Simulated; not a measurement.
Input

```yaml
crystal:
  lattice:
    - [-1.9722386778, 2.3951462264, 1.7594966566]
    - [2.3951462264, -1.9722386778, 1.7594966566]
    - [4.0850446182, 4.0850446182, -0.9849407068]
  atoms:
    - { symbol: Yb, position: [0.0420734912, 0.9579265088, 0.0] }
    - { symbol: Yb, position: [0.7079265088, 0.2920734912, 0.5] }
hamiltonian:
  xc: pbesol
  pseudopotentials:
    kind: paw
    paw:
      Yb: "pseudopotentials/Yb.paw"
basis:
  ecutwfc: 420
  fft_grid_basis: typed
kpoints:
  mp_grid: { grid: [12, 12, 6], shift: [0, 0, 0] }
magnetization:
  spin_polarized: false
scf:
  occupations: { method: fermi_dirac, width: 0.1 }
  lower_state_search: "off"
output:
  stress: true
```

and its output:

```
Warning: the record states the generating functional pbe (its physics header spells it `PBE`), which answers neither for hamiltonian.xc's functional nor for the pbesol family's — results may be inconsistent (PPs are generated against a specific XC)
band count auto-derived: 30 (N_el = 48.0; filled up to band 24; 29 by the electrons, moments and atoms)
Engine: dft, x86_64-unknown-linux-gnu
Pseudopotentials: kind: paw
Pseudopotential: Yb, paw, valence charge 24, recommended cutoff 420 eV (normal) 
Functional definition: PBEsol
  exchange = pbesol_x
  correlation = pbesol_c
Crystal: 2 atoms, lattice volume = 64.601 Å³
Basis set: ecut = 420 eV, 1273 PW (Γ)
Bands: 30, of which v1, the nominal top of the filled ones, is band 24 counted from 1 (23 counted from 0)
Symmetry: 4 space group operations
Space group: C2/c (ITA 15), of the structure as read, at distance tolerance 4.0e-5 Å
k-points: 242 of 864
Non-local potential: Yb, projectors of the file, l = 0: 3, l = 1: 2, l = 2: 2, l = 3: 3
PAW form: soft (Blöchl's): semilocal exchange-correlation on the pseudo side does not see the compensation charge
PAW frozen core: Yb, regenerated for the run's functional, and the local potential with it (the file was generated under x = pbe(κ = 0.804, μ = 0.2195149727645171), c = pbe(β = 0.06672455060314922))
PAW one-centre angular grid: Yb, 590 points (default); XC on 64 Gauss nodes
Initial density: superposition of atomic densities (neutral atoms: chi_scale 0, normalization atom), corrected by the library's trained network
Initial wavefunctions: pseudopotential atomic-orbital guess
Functional: x = pbesol(κ = 0.804, μ = 0.12345679012345678), c = pbesol(β = 0.046)
SCF iter   1: F=—  HF=-27353.093156 eV  |F-HF|=—  |Δ(HF+E_count)|=         —  Δρ=5.84e-3  dr2=2.05e-2  ethr=1.77e-3  ⟨swp⟩=5.5  Hψ=28332  notcnv=0
SCF iter   2: F=—  HF=-27353.084748 eV  |F-HF|=—  |Δ(HF+E_count)|=   8.41e-3  Δρ=3.51e-3  dr2=7.73e-3  ethr=4.28e-5  ⟨swp⟩=2.0  Hψ=15222  notcnv=0  defer=1
SCF iter   3: F=—  HF=-27353.083555 eV  |F-HF|=—  |Δ(HF+E_count)|=   1.19e-3  Δρ=4.24e-4  dr2=1.28e-4  ethr=1.61e-5  ⟨swp⟩=1.0  Hψ=7342  notcnv=0  defer=1
SCF iter   4: F=—  HF=-27353.083682 eV  |F-HF|=—  |Δ(HF+E_count)|=   1.26e-4  Δρ=2.73e-4  dr2=5.30e-5  ethr=2.66e-7  ⟨swp⟩=2.0  Hψ=13162  notcnv=0  defer=1
SCF iter   5: F=—  HF=-27353.083664 eV  |F-HF|=—  |Δ(HF+E_count)|=   1.73e-5  Δρ=2.31e-4  dr2=4.10e-5  ethr=1.10e-7  ⟨swp⟩=2.0  Hψ=13137  notcnv=0  defer=1
SCF iter   6: F=—  HF=-27353.083664 eV  |F-HF|=—  |Δ(HF+E_count)|=   2.42e-7  Δρ=8.33e-5  dr2=4.78e-6  ethr=8.55e-8  ⟨swp⟩=2.3  Hψ=12581  notcnv=0  defer=1
SCF iter   7: F=—  HF=-27353.083664 eV  |F-HF|=—  |Δ(HF+E_count)|=   4.68e-7  Δρ=2.06e-5  dr2=2.21e-7  ethr=9.96e-9  ⟨swp⟩=1.8  Hψ=9602  notcnv=0  defer=1
SCF iter   8: F=—  HF=-27353.083663 eV  |F-HF|=—  |Δ(HF+E_count)|=   6.30e-7  Δρ=7.72e-6  dr2=2.36e-8  ethr=2.08e-10  ⟨swp⟩=6.3  Hψ=37934  notcnv=0
SCF iter   9: F=-27353.083663 eV  HF=-27353.083663 eV  |F-HF|=2.69e-10  |Δ(HF+E_count)|=   6.93e-8  Δρ=2.11e-6  dr2=1.53e-9  ethr=4.92e-11  ⟨swp⟩=5.8  Hψ=33791  notcnv=0
SCF 1 converged in 9 iterations: F = -27353.083663 eV  dr2 = 1.53e-9
SCF converged after 9 iterations
Free energy (F): -27353.083663 eV
Harris-Foulkes:  -27353.083663 eV  (|F-HF|=2.69e-10)
Internal energy: -27352.905092 eV  (E = F + TS)
E sigma→0 (E₀):  -27352.994377 eV
Entropy (-TS):   -0.178571 eV (-89.286 meV/atom)
Fermi energy:    11.864634 eV
--- Per-component energies (eV) ---
  E_band       = 53.914161
  E_kinetic    = 713.719023
  E_local      = -12118.122268  (includes V_loc(G=0)·N_el)
  E_nonlocal   = 1101.483650
  E_hartree    = 5263.906094
  E_xc         = -325.234327
  E_vxc        = -406.972329  (∫ρ·V_xc dr)
  E_paw        = -14469.059481  (= ΣΔE_a)
  E_vpaw       = 235.991552  (= ΣTr[D̂ρ^β])
  E_aug_tail   = 0.000005  (compensation charges beyond the density's cutoff)
  E_ewald      = -7521.856175
  E_core_change = 2.258388  (= ΣΔE_core)
  E_smearing   = -0.178571  (= −TS)
  E_closure    = -0.000000  (closes the sum)
  Σ components = -27353.083663   (vs F -27353.083663, Δ=0.00e0)
--- Stress (GPa, compression-positive) ---
        0.007049      -0.009463       0.007284
       -0.009463       0.007049       0.007284
        0.007284       0.007284       0.015597
  P = ⅓ Tr σ = 0.0099 GPa (0.099 kbar)
```

Cost: the PBEsol equation of state behind this (2 atoms in its input) took 4.3 s of wall time on 2 threads of AMD EPYC 9R45 (Zen 5). The host was shared with other jobs. The program was a development build.
